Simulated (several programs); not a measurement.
Many methods on one cell: BaO (CsCl type)

BaO (CsCl type), relaxed with r2SCAN in the unnamed code, was computed with several methods. The symmetry is Pm-3m (No. 221, cubic); a = 3.319 Å in the conventional setting, 18.28 Å³ an atom. Around Ba lie 8 O at 2.87 Å; around O lie 8 Ba at 2.87 Å. (Calculated; spin-unpolarised; the phase may be known or hypothetical.)

```
CELL_PARAMETERS angstrom
3.31891 0.00000 0.00000
0.00000 3.31891 0.00000
0.00000 0.00000 3.31891
ATOMIC_POSITIONS crystal
Ba 0.00000 0.00000 0.00000
O 0.50000 0.50000 0.50000
```

Gaps and times are for a single point on this cell; volume and bulk modulus come from each method's own relaxation or energy curve at fixed shape. Times are rough, from shared hosts (Arm Neoverse V1). A dagger marks a closed or tiny gap in a crystal that DFT finds insulating: a failure of the method or a wrong SCF state. The energy curve of PM7 (MOPAC) is jagged, so its SCF state, and with it the gap, is in doubt. PM6 (MOPAC), PM7 (MOPAC), GFN2-xTB (tblite) treat a cluster of cells at its zone centre, which samples few k points: where these miss a band edge, the gap comes out too large for that reason alone. Gaps from k meshes are read at a limited set of points (mesh, symmetry points, PBE's band edges), so each method's own least gap may be somewhat smaller. xTB and the PM methods were fitted mostly to molecules, and can miss a solid's gap by electronvolts. Minimal bases can be far off for gaps. Times of the plane-wave ladder aren't listed, since it ran on unlike processors and cards. GLLB-SC's gap includes the derivative discontinuity. G0W0 is at finite bands, cutoff and mesh. d marks a direct gap, i an indirect one (no mark: not told apart), a dash a value that wasn't computed or didn't pass its checks.

```
                               method              kind  gap (eV)  own volume (Å³/atom)  bulk modulus (GPa)  atoms computed  processor time
                               PBEsol         semilocal         –                 17.57                   –               2               –
 light PBE (260 eV and a coarse mesh)  light plane-wave    1.91 d                     –                   –               2          0.65 s
                          PM7 (MOPAC)    semi-empirical     0.00†                     –                   –         cluster               –
                                  PBE         semilocal    1.86 d                 18.62                  76               2               –
                                  LDA         semilocal    1.78 d                 16.98                   –               2               –
                               r2SCAN         semilocal    2.27 d                 18.28                  87               2               –
                    GFN2-xTB (tblite)     tight binding     0.00†                     –                   –         cluster               –
                       PBE/SZV (CP2K)       small basis    1.29 d                     –                   –               2               –
                       GLLB-SC (GPAW)   model potential      4.58                     –                   –               2               –
                      PBE/DZVP (CP2K)       small basis    1.49 d                 19.58                  67               2               –
                              PBE+SOC         semilocal    1.80 d                     –                   –               2               –
   G0W0@LDA (140 eV screening cutoff)         many-body      3.00                     –                   –               2               –
G0W0@r2SCAN (140 eV screening cutoff)         many-body      3.01                     –                   –               2               –
 G0W0@HSE06 (140 eV screening cutoff)         many-body      3.44                     –                   –               2               –
                          PM6 (MOPAC)    semi-empirical      2.39                     –                   –         cluster               –
               PBE/single zeta (GPAW)       small basis    1.37 i                     –                   –               2               –
   G0W0@PBE (220 eV screening cutoff)         many-body      2.99                     –                   –               2               –
                              LC-ωPBE            hybrid    8.54 d                     –                   –               2               –
                                HSE06            hybrid    3.17 d                 18.10                   –               2               –
                                 PBE0            hybrid    3.91 d                     –                   –               2               –
                             DDH-PBE0            hybrid    3.41 d                     –                   –               2               –
                              r2SCAN0            hybrid    4.22 d                     –                   –               2               –
                            HSE06+SOC            hybrid    3.11 d                     –                   –               2               –
```

Against HSE06 (3.17 eV) and with closed or daggered gaps left aside, the nearest gap at the points sampled is that of HSE06+SOC (-0.06 eV) and the farthest that of LC-ωPBE (+5.37 eV). HSE06 is only a yardstick of convenience, and nearness to it can be luck.

Volumes against r2SCAN's: PBEsol -3.9 %, PBE +1.9 %, LDA -7.1 %, PBE/DZVP (CP2K) +7.1 %, HSE06 -1.0 %.

Runs without a result: GFN1-xTB (tblite) (single point).

Only the rows marked +SOC include spin-orbit coupling.
